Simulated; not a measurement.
Geometry optimisation: input, command and trajectory.

```yaml
crystal:
  lattice:
    - [4.4666297368, 0.0, 0.0]
    - [-2.2333148684, 3.8682148214, 0.0]
    - [0.0, 0.0, 7.8033124407]
  atoms:
    - { symbol: Mo, position: [0.0, 0.0, 0.25] }
    - { symbol: Mo, position: [0.0, 0.0, 0.75] }
    - { symbol: Mo, position: [0.3333333333, 0.6666666667, 0.5833] }
    - { symbol: Mo, position: [0.6666666667, 0.3333333333, 0.0833] }
    - { symbol: Mo, position: [0.3333333333, 0.6666666667, 0.9167] }
    - { symbol: Mo, position: [0.6666666667, 0.3333333333, 0.4167] }
    - { symbol: Ir, position: [0.3333333333, 0.6666666667, 0.25] }
    - { symbol: Ir, position: [0.6666666667, 0.3333333333, 0.75] }
basis:
  ecutwfc: 420
kpoints:
  mp_grid: { grid: [6, 6, 2] }
hamiltonian:
  xc: pbe
scf:
  occupations: { method: gaussian, width: 0.1 }
  lower_state_search: "off"
output:
  forces: true
  stress: true
  eigenvalues: true
relax:
  adjacent_minimum: "off"
  f_tol: 0.04
  max_steps: 70
  cell: { stress_tol: 0.4 }
```

```bash
dft run input.yaml --threads 1 --pin off --max-ram 2560MiB --backend cpu --events-out ev --progress --plain --runs-dir out
```

These are results of DFT PBE, scalar-relativistic, plane waves, PAW, not measurements.

Of 6 frames 6 are shown, positions in Å and forces in eV/Å; the SCF threshold varies from step to step. Steps run on the plane waves of an earlier cell, with a Pulay correction in the pressure. The basis is chosen afresh for the last frame, the zero of the energies, and at times for earlier ones too; energy and pressure step there, also at an unchanged geometry. The mark taken_back stands on steps that the optimiser undid.

```xyz
8
Lattice="4.4666 0.0000 0.0000 -2.2333 3.8682 0.0000 0.0000 0.0000 7.8033" Properties=species:S:1:pos:R:3:forces:R:3 pbc="T T T" step=1 free_energy_over_end_meV_per_atom=26.18 pressure_GPa=-4.95
Mo    0.0000    0.0000    1.9508    0.0000    0.0000    0.0000
Mo    0.0000    0.0000    5.8525    0.0000    0.0000    0.0000
Mo    0.0000    2.5788    4.5517    0.0000    0.0000   -1.0508
Mo    2.2333    1.2894    0.6500    0.0000    0.0000   -1.0508
Mo    0.0000    2.5788    7.1533    0.0000    0.0000    1.0508
Mo    2.2333    1.2894    3.2516    0.0000    0.0000    1.0508
Ir    0.0000    2.5788    1.9508    0.0000    0.0000    0.0000
Ir    2.2333    1.2894    5.8525    0.0000    0.0000    0.0000
8
Lattice="4.3377 0.0000 0.0000 -2.1689 3.7566 0.0000 0.0000 0.0000 7.6973" Properties=species:S:1:pos:R:3:forces:R:3 pbc="T T T" step=2 free_energy_over_end_meV_per_atom=37.56 pressure_GPa=13.97 taken_back
Mo    0.0000    0.0000    1.9243    0.0000    0.0000    0.0000
Mo    0.0000    0.0000    5.7730    0.0000    0.0000    0.0000
Mo    0.0000    2.5044    4.4083    0.0000    0.0000    0.7480
Mo    2.1689    1.2522    0.5596    0.0000    0.0000    0.7480
Mo    0.0000    2.5044    7.1377    0.0000    0.0000   -0.7480
Mo    2.1689    1.2522    3.2890    0.0000    0.0000   -0.7480
Ir    0.0000    2.5044    1.9243    0.0000    0.0000    0.0000
Ir    2.1689    1.2522    5.7730    0.0000    0.0000    0.0000
8
Lattice="4.4178 0.0000 0.0000 -2.2089 3.8259 0.0000 0.0000 0.0000 7.8431" Properties=species:S:1:pos:R:3:forces:R:3 pbc="T T T" step=3 free_energy_over_end_meV_per_atom=1.15 pressure_GPa=-1.54
Mo    0.0000    0.0000    1.9608    0.0000    0.0000    0.0000
Mo    0.0000    0.0000    5.8823    0.0000    0.0000    0.0000
Mo    0.0000    2.5506    4.5186    0.0000    0.0000   -0.0499
Mo    2.2089    1.2753    0.5970    0.0000    0.0000   -0.0499
Mo    0.0000    2.5506    7.2461    0.0000    0.0000    0.0499
Mo    2.2089    1.2753    3.3245    0.0000    0.0000    0.0499
Ir    0.0000    2.5506    1.9608    0.0000    0.0000    0.0000
Ir    2.2089    1.2753    5.8823    0.0000    0.0000    0.0000
8
Lattice="4.3949 0.0000 0.0000 -2.1975 3.8061 0.0000 0.0000 0.0000 7.8570" Properties=species:S:1:pos:R:3:forces:R:3 pbc="T T T" step=4 free_energy_over_end_meV_per_atom=0.05 pressure_GPa=0.65
Mo    0.0000    0.0000    1.9642    0.0000    0.0000    0.0000
Mo    0.0000    0.0000    5.8927    0.0000    0.0000    0.0000
Mo    0.0000    2.5374    4.5197    0.0000    0.0000    0.0660
Mo    2.1975    1.2687    0.5912    0.0000    0.0000    0.0660
Mo    0.0000    2.5374    7.2658    0.0000    0.0000   -0.0660
Mo    2.1975    1.2687    3.3373    0.0000    0.0000   -0.0660
Ir    0.0000    2.5374    1.9642    0.0000    0.0000    0.0000
Ir    2.1975    1.2687    5.8927    0.0000    0.0000    0.0000
8
Lattice="4.3943 0.0000 0.0000 -2.1971 3.8056 0.0000 0.0000 0.0000 7.8819" Properties=species:S:1:pos:R:3:forces:R:3 pbc="T T T" step=5 free_energy_over_end_meV_per_atom=-0.12 pressure_GPa=-0.05
Mo    0.0000    0.0000    1.9705    0.0000    0.0000    0.0000
Mo    0.0000    0.0000    5.9114    0.0000    0.0000    0.0000
Mo    0.0000    2.5370    4.5358    0.0000    0.0000   -0.0074
Mo    2.1971    1.2685    0.5949    0.0000    0.0000   -0.0074
Mo    0.0000    2.5370    7.2871    0.0000    0.0000    0.0074
Mo    2.1971    1.2685    3.3461    0.0000    0.0000    0.0074
Ir    0.0000    2.5370    1.9705    0.0000    0.0000    0.0000
Ir    2.1971    1.2685    5.9114    0.0000    0.0000    0.0000
8
Lattice="4.3943 0.0000 0.0000 -2.1971 3.8056 0.0000 0.0000 0.0000 7.8819" Properties=species:S:1:pos:R:3:forces:R:3 pbc="T T T" step=6 free_energy_over_end_meV_per_atom=0.00 pressure_GPa=-0.05
Mo    0.0000    0.0000    1.9705    0.0000    0.0000    0.0000
Mo    0.0000    0.0000    5.9114    0.0000    0.0000    0.0000
Mo    0.0000    2.5370    4.5358    0.0000    0.0000   -0.0075
Mo    2.1971    1.2685    0.5949    0.0000    0.0000   -0.0075
Mo    0.0000    2.5370    7.2871    0.0000    0.0000    0.0075
Mo    2.1971    1.2685    3.3461    0.0000    0.0000    0.0075
Ir    0.0000    2.5370    1.9705    0.0000    0.0000    0.0000
Ir    2.1971    1.2685    5.9114    0.0000    0.0000    0.0000
```

The start puts this composition into another compound's structure type, which needn't suit it. At the end the space group is P6_3/mmc (tolerance 0.05 Å).

The run took 52 s on 1 thread of Intel(R) Xeon(R) Platinum 8488C (Sapphire Rapids), with other jobs on the host, peak memory 0.49 GiB.

The k mesh is coarse. Spin–orbit coupling is left out, which can shift energies with elements as heavy as these.